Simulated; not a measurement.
Input

```yaml
crystal:
  lattice:
    - [-2.0586324067, 2.5121406777, 1.836980971]
    - [2.5121406777, -2.0586324067, 1.836980971]
    - [4.0342119931, 4.0342119931, -1.0063797422]
  atoms:
    - { symbol: "Y", position: [0.0415338516, 0.9584661484, 0.0] }
    - { symbol: "Y", position: [0.7084661484, 0.2915338516, 0.5] }
hamiltonian:
  xc: r2scan
  pseudopotentials:
    kind: paw
    paw:
      "Y": "pseudopotentials/Y.paw"
basis:
  ecutwfc: 500
  fft_grid_basis: typed
kpoints:
  mp_grid: { grid: [11, 11, 6], shift: [0, 0, 0] }
magnetization:
  spin_polarized: false
scf:
  occupations: { method: fermi_dirac, width: 0.1 }
  lower_state_search: "off"
output:
  stress: true
```

Output

```
Engine: dft, x86_64-unknown-linux-gnu
Pseudopotentials: kind: paw
Pseudopotential: Y, paw, valence charge 11, recommended cutoff 500 eV (meta_gga) 
Functional definition: r2SCAN
  parameter k0 = 0.174
  parameter k1 = 0.065
  parameter a1 = 4.9479
  exchange = r2scan_x(k0 = k0, k1 = k1, a1 = a1)
  correlation = r2scan_c
Crystal: 2 atoms, lattice volume = 69.832 Å³
Basis set: ecut = 500 eV, 1773 PW (Γ), exchange–correlation on 120×120×180 points (64 copies of the dense FFT grid, shifted against one another)
Bands: 15, of which v1, the nominal top of the filled ones, is band 11 counted from 1 (10 counted from 0)
Symmetry: 4 space group operations
Space group: C2/c (ITA 15), of the structure as read, at distance tolerance 4.1e-5 Å
k-points: 204 of 726
Non-local potential: Y, projectors of the file, l = 0: 3, l = 1: 2, l = 2: 2, l = 3: 1
PAW form: soft (Blöchl's): semilocal exchange-correlation on the pseudo side does not see the compensation charge
PAW frozen core: Y, regenerated for the run's functional (the file was generated under x = pbe(κ = 0.804, μ = 0.2195149727645171), c = pbe(β = 0.06672455060314922))
PAW one-centre angular grid: Y, 590 points (default); XC on 160 Gauss nodes
Initial density: superposition of atomic densities (neutral atoms: chi_scale 0, normalization atom), corrected by the library's trained network
Initial wavefunctions: pseudopotential atomic-orbital guess
Functional: x = r2scan, c = r2scan; τ floored in thin density (d = 2e-4 eV/Å³)
SCF iter   1: F=-7719.452362 eV  HF=-7719.416505 eV  |F-HF|=3.59e-2  |Δ(HF+E_count)|=         —  Δρ=5.23e-3  dr2=1.86e-2  dr2_τ=3.05e-3  ethr=1.77e-3  ⟨swp⟩=4.1  Hψ=14302  notcnv=0
SCF iter   2: F=-7719.459237 eV  HF=-7719.459430 eV  |F-HF|=1.93e-4  |Δ(HF+E_count)|=   4.29e-2  Δρ=3.45e-3  dr2=8.71e-3  dr2_τ=2.22e-4  ethr=8.48e-5  ⟨swp⟩=2.3  Hψ=7749  notcnv=0
SCF iter   3: F=-7719.460906 eV  HF=-7719.460762 eV  |F-HF|=1.44e-4  |Δ(HF+E_count)|=   1.33e-3  Δρ=5.64e-4  dr2=1.95e-4  dr2_τ=4.27e-5  ethr=3.96e-5  ⟨swp⟩=2.1  Hψ=5712  notcnv=0
SCF iter   4: F=-7719.460939 eV  HF=-7719.460940 eV  |F-HF|=1.42e-6  |Δ(HF+E_count)|=   1.79e-4  Δρ=1.57e-4  dr2=1.34e-5  dr2_τ=1.19e-6  ethr=8.87e-7  ⟨swp⟩=2.3  Hψ=6119  notcnv=0
SCF iter   5: F=-7719.460940 eV  HF=-7719.460940 eV  |F-HF|=4.02e-7  |Δ(HF+E_count)|=   9.74e-7  Δρ=1.95e-5  dr2=1.32e-7  dr2_τ=4.60e-8  ethr=6.11e-8  ⟨swp⟩=2.2  Hψ=5383  notcnv=0
SCF iter   6: F=-7719.460940 eV  HF=-7719.460940 eV  |F-HF|=6.83e-9  |Δ(HF+E_count)|=   4.40e-7  Δρ=4.12e-6  dr2=1.13e-8  dr2_τ=8.23e-10  ethr=4.55e-10  ⟨swp⟩=4.0  Hψ=9759  notcnv=0
SCF 1 converged in 6 iterations: F = -7719.460940 eV  dr2 = 1.13e-8
SCF converged after 6 iterations
Free energy (F): -7719.460940 eV
Harris-Foulkes:  -7719.460940 eV  (|F-HF|=6.83e-9)
Internal energy: -7719.341147 eV  (E = F + TS)
E sigma→0 (E₀):  -7719.401043 eV
Entropy (-TS):   -0.119793 eV (-59.897 meV/atom)
Fermi energy:    8.688868 eV
--- Per-component energies (eV) ---
  E_band       = -277.166195
  E_kinetic    = 605.673443
  E_local      = -1269.786184  (includes V_loc(G=0)·N_el)
  E_nonlocal   = 99.427677
  E_hartree    = 401.652044
  E_xc         = -333.742376
  E_vxc        = -440.875044  (∫ρ·V_xc dr)
  E_paw        = -5683.172000  (= ΣΔE_a)
  E_vpaw       = -99.048637  (= ΣTr[D̂ρ^β])
  E_aug_tail   = 0.000006  (compensation charges beyond the density's cutoff)
  E_vtau       = 24.138862  (kinetic-family band-sum trace: ∫τ·v_τ [+ j·A + Jᵃ·Aᵃ] dr)
  E_ewald      = -1539.085850
  E_core_change = -0.307907  (= ΣΔE_core)
  E_smearing   = -0.119793  (= −TS)
  E_closure    = -0.000000  (closes the sum)
  Σ components = -7719.460940   (vs F -7719.460940, Δ=0.00e0)
--- Stress (GPa, compression-positive) ---
       -1.470213       0.093023       0.007727
        0.093023      -1.470213       0.007727
        0.007727       0.007727      -1.548594
  P = ⅓ Tr σ = -1.4963 GPa (-14.963 kbar)
```

Command:

```sh
dft run input.yaml --threads 1 --pin off --max-ram 3584MiB --backend cpu --events-out ev --progress --plain --runs-dir out
```

On 1 thread of Intel(R) Xeon(R) Platinum 8259CL CPU @ 2.50GHz (Skylake/Cascade Lake) (shared host) this took about 36 s of wall time and 36 s of CPU time.
